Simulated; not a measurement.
Zincblende ZnSe, relaxed with r2SCAN: the symmetry is F-43m (No. 216, cubic); conventional cell a = 5.665 Å, 22.72 Å³ an atom. Zn is surrounded by 4 Se at 2.45 Å; Se is surrounded by 4 Zn at 2.45 Å. The primitive cell holds 2 atoms in 45.45 Å³. The values are computed, non-magnetic, and not measurements.

Computed values: Without spin-orbit coupling PBE's valence top is a threefold level at Γ and the gap is 1.294 eV; with it the level splits into four states above two, Δ₀ = 0.382 eV apart. HSE06 (6×6×6) gives a least gap of 2.42 eV, direct. In PBE's bands the lowest conduction level rises by 0.379 eV from Γ to the point 0.1109 1/Å along Γ–X; the direct gap at Γ is 1.29 eV. r2SCAN's ε∞ is 6.41.

**Question.** What is the density?

**Answer.** The cell holds 1 Zn, 1 Se: M = 1×65.380 + 1×78.971 = 144.35 u in V = 45.45 Å³. ρ = 1.66054 × M/V = 1.66054 × 144.35/45.45 = 5.274 g/cm³, for the static r2SCAN lattice.

**Question.** If the centre of gravity stays and the conduction band doesn't move, what gap follows with spin-orbit coupling?

**Answer.** The fourfold level rises by Δ₀/3 = 0.127 eV and the twofold one falls by 2Δ₀/3, so E_g ≈ 1.294 − 0.127 = 1.167 eV. The PBE+SOC run gives 1.169 eV, +0.002 eV from the estimate.

**Question.** At what wavelength does absorption set in by HSE06, excitons left aside?

**Answer.** λ = 1239.84 eV nm/E: 512 nm for the least gap. The direct edge lies in the visible range.

**Question.** Estimate the electron mass at Γ from the rise of PBE's conduction level.

**Answer.** A parabola gives m*/mₑ = (ħ²/2mₑ) k²/ΔE = 3.810 × 0.1109²/0.379 = 0.124. The band flattens away from Γ; with E(1 + E/E_g) = ħ²k²/2m* the mass at the edge is 0.124/(1 + 0.379/1.29) = 0.096 (1/E_g is only a rough value for the bending). It is PBE's mass, and a gap that is too small makes it too light.

**Question.** What refractive index and reflectivity at normal incidence follow, below the gap and above the phonons?

**Answer.** n = √6.41 = 2.532; R = ((n − 1)/(n + 1))² = (1.532/3.532)² = 18.8 % a face.

Only the levels marked +SOC include spin-orbit coupling.

The meshes of the hybrids are coarse, so their gaps aren't converged to the digits shown.

Timing: 6 timed runs behind this (inputs of 2 atoms) needed 2.1 to 78 s of wall time each (median 13 s), on 2 threads (processor not recorded). Among them: PBE band structure, 2.1 s; PBE relaxation, 12 s; r2SCAN relaxation, 14 s; HSE06 single point, 78 s. Launch command: `dft run input.yaml --threads 2 --pin off --max-ram 2211MiB --backend cpu --events-out ev --progress --plain --runs-dir out`. The times give a sense of scale, and aren't a controlled comparison. The program was a development build.
